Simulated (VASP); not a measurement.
Crystal: Cu2IBr.

```xyz
16
Lattice="0.0000 5.9186 -5.9186 5.9186 5.9186 0.0000 5.9186 0.0000 -5.9186" Properties=species:S:1:pos:R:3 pbc="T T T"
Cu    4.4389    4.4389   -4.4389
Cu    7.3982    7.3982   -4.4389
Cu    4.4389    7.3982   -7.3982
Cu    7.3982   10.3575   -7.3982
Cu    7.3982    4.4389   -7.3982
Cu   10.3575    7.3982   -7.3982
Cu    7.3982    7.3982  -10.3575
Cu   10.3575   10.3575  -10.3575
Br    2.9593    2.9593   -5.9186
Br    5.9186    5.9186   -5.9186
Br    2.9593    0.0000   -2.9593
Br    2.9593    5.9186   -2.9593
I     5.9186    2.9593   -2.9593
I     0.0000    2.9593   -2.9593
I     0.0000    0.0000    0.0000
I     2.9593    2.9593    0.0000
```

The cell was built by a generator and needn't be a form met in nature.

| Property | Result |
| --- | --- |
| Program | VASP 6.6.1 |
| Task | relaxation of cell and atoms |
| Functional | PBE |
| Potentials or basis | VASP PAW PBE potentials, release 64 (Cu, Br, I) |
| Cutoff | 600 eV |
| k mesh | 4 × 4 × 4 |
| Occupations | gaussian, width 0.03 eV |
| Spin | collinear spin, ferromagnetic start |
| Starting moments | [1.0, 1.0, 1.0, 1.0, 1.0, 1.0, 1.0, 1.0, 0.0, 0.0, 0.0, 0.0, 0.0, 0.0, 0.0, 0.0] μB |

At the start: pressure 0.2 GPa; volume 25.92 Å³/atom.

Task: How do energy, volume and symmetry change on relaxing?

Result: Over 14 steps the energy falls by 3.2 meV/atom and the volume is 25.88 Å³/atom (-0.1 %); space group Ima2 (No. 46, to 0.05 Å); moment 0.00 μB per cell.

Step by step:
| step | energy change (eV) | largest force (eV/Å) | pressure (GPa) | volume (Å³) |
| --- | --- | --- | --- | --- |
| 1 | 0.0000 | 0.2129 | 0.17 | 414.65 |
| 2 | -0.0146 | 0.1730 | -0.10 | 416.30 |
| 3 | -0.0262 | 0.1251 | -0.37 | 418.40 |
| 4 | -0.0264 | 0.0494 | -0.94 | 422.63 |
| 5 | -0.0299 | 0.0920 | -0.44 | 420.09 |
| 6 | -0.0423 | 0.0660 | -0.14 | 417.33 |
| 7 | -0.0457 | 0.0551 | -0.14 | 416.22 |
| 8 | -0.0495 | 0.0328 | 0.11 | 414.02 |
| 9 | -0.0498 | 0.0321 | 0.02 | 413.73 |
| 10 | -0.0500 | 0.0346 | 0.10 | 413.15 |
| 11 | -0.0511 | 0.0252 | 0.06 | 413.58 |
| 12 | -0.0514 | 0.0165 | 0.00 | 413.99 |
| 13 | -0.0515 | 0.0103 | -0.04 | 414.05 |
| 14 | -0.0516 | 0.0094 | -0.04 | 414.09 |

Final structure:
```
CELL_PARAMETERS angstrom
0.00764 5.90833 -5.93111
5.91598 5.91598 0.00000
5.90833 0.00764 -5.93111
ATOMIC_POSITIONS crystal
Cu 0.38276 0.37215 0.37295
Cu 0.37295 0.87215 0.38276
Cu 0.86892 0.36928 0.38135
Cu 0.86892 0.88045 0.38135
Cu 0.38135 0.38045 0.86892
Cu 0.38135 0.86928 0.86892
Cu 0.86519 0.37830 0.87821
Cu 0.87821 0.87830 0.86519
Br 0.49969 0.00031 0.49969
Br 0.49969 0.50031 0.49969
Br 0.00056 0.00008 0.49928
Br 0.49928 0.50008 0.00056
I 0.00131 0.49996 0.49876
I 0.49876 0.99996 0.00131
I 0.00052 0.99948 0.00052
I 0.00052 0.49948 0.00052
```

Timing: the PBE cell relaxation behind this (16 atoms in its input) took 94 min of wall time on one NVIDIA H100 GPU, with one MPI rank of AMD EPYC 7R13 (Zen 3). The command was `mpirun -np 1 vasp_std > vasp.out`. The host and GPU were shared with other jobs, which can slow a run.
